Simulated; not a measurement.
# Ba2HN from its elements: all-electron against pseudopotential results

```yaml
crystal:
  lattice:
    - [2.00338, 1.15665, 6.90285]
    - [-2.00338, 1.15665, 6.90285]
    - [0.00000, -2.31331, 6.90285]
  atoms:
    - { symbol: Ba, position: [0.23911, 0.23911, 0.23911] }
    - { symbol: Ba, position: [0.76089, 0.76089, 0.76089] }
    - { symbol: H, position: [0.00000, 0.00000, 0.00000] }
    - { symbol: N, position: [0.50000, 0.50000, 0.50000] }
```

The cell comes from a relaxation on PAW files under the same functional, begun from a database entry that needn't be the ground state.

Computed with an electronic-structure code; functional r²SCAN, scalar-relativistic. Settings: a Γ-centred 7×7×7 k mesh, Fermi–Dirac smearing of 0.02 eV, no spin polarisation. Methods: LAPW: all electrons, basis error target 0.5 meV/atom; PAW: frozen-core files, cutoff 500 eV; crystal datasets: all electrons, by PAW datasets that the program makes for each cell.

The elements are taken as Ba bcc, H H2 gas, N N2 gas, each relaxed on PAW files under the same functional and computed by the same method as the compound; zero-point and thermal terms are left out.

Spin–orbit coupling is left out, which matters for the heavy atoms. The PAW files were made under PBE.

(1) What is the formation energy by LAPW, and how far do the other methods lie from it?

(2) Give the LAPW value for one formula unit in kJ/mol.

Results:

(1) -0.666 eV/atom; PAW -1.4 meV/atom; crystal datasets 0.0 meV/atom. The compound is bound against these elements; other compounds of the system weren't compared.

(2) -0.666 eV/atom × 4 atoms × 96.485 kJ/(mol·eV) = -257.0 kJ/mol, at zero temperature and without zero-point motion.

Time and hardware: 3 timed runs behind this (inputs of 4 atoms) took 14 to 60 s of wall time each, on one thread of Arm Neoverse V2. Launch command: `dft run input.yaml --threads 1 --pin off --max-ram 3072MiB --backend cpu --events-out ev --progress --plain --runs-dir out`. The hosts were shared, so the times are rough. The program was a development build.
